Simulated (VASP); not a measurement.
# PbS: excited state by fixed occupations

PbS, molecule in box, 2 atoms in the cell. LDA, excited states by fixed occupations; PAW potentials S, Pb_d (LDA set).

Electron moved: highest filled to lowest empty level; Vacuum (Å): 12.

## Input

INCAR.step1:
```
ALGO = Normal ; EDIFF = 1E-6
ENCUT = 650 ; GGA = CA
ISMEAR = 0 ; ISPIN = 2
ISYM = 0 ; LASPH = T
LCHARG = F ; LMAXMIX = 4
LORBIT = 11 ; LREAL = F
LWAVE = T ; MAGMOM = 2*0
NBANDS = 18 ; NELM = 200
NUPDOWN = 0 ; PREC = Accurate
SIGMA = 0.01 ; VOSKOWN = 1
```

INCAR.step2:
```
ALGO = Damped ; EDIFF = 1E-6
ENCUT = 650 ; FERDO = 9*1 1*0 1*1 9*0
FERWE = 10*1 10*0 ; GGA = CA
ISMEAR = -2 ; ISPIN = 2
ISTART = 1 ; ISYM = 0
LASPH = T ; LCHARG = F
LDIAG = F ; LMAXMIX = 4
LORBIT = 11 ; LREAL = F
LWAVE = F ; MAGMOM = 2*0
NBANDS = 20 ; NELM = 300
PREC = Accurate ; SIGMA = 0.01
TIME = 0.4 ; VOSKOWN = 1
```

INCAR.step3, as INCAR.step2 but for:
```
- FERDO = 9*1 1*0 1*1 9*0
- FERWE = 10*1 10*0
+ FERDO = 9*1 11*0
+ FERWE = 11*1 9*0
```

KPOINTS:
```
k-points
0
Gamma
  1 1 1
```

POSCAR:
```
PbS
1.0
   12.0000000000      0.0000000000      0.0000000000
    0.0000000000     12.3000000000      0.0000000000
    0.0000000000      0.0000000000     14.8870000000
S Pb
1 1
Direct
    0.5000000000      0.5000000000      0.4231919100
    0.5000000000      0.5000000000      0.5768080900
```

Commands (each step's output is kept before the next begins):
```
cat potpaw_LDA.64/S/POTCAR potpaw_LDA.64/Pb_d/POTCAR > POTCAR
cp INCAR.step1 INCAR
mpirun -np 4 vasp_gam > vasp.out
cp WAVECAR WAVECAR.0
cp INCAR.step2 INCAR
mpirun -np 4 vasp_gam > vasp.out
cp WAVECAR.0 WAVECAR
cp INCAR.step3 INCAR
mpirun -np 4 vasp_gam > vasp.out
```

## Result

- Vertical excitation (eV): 3.17
- Triplet (eV): 3.10
- Singlet after spin purification (eV): 3.23

Limits: The excited determinant mixes singlet and triplet.

VASP 6.6.1 took 148 s on 4 cores (Intel Xeon 6975P-C (Granite Rapids)), a shared host.
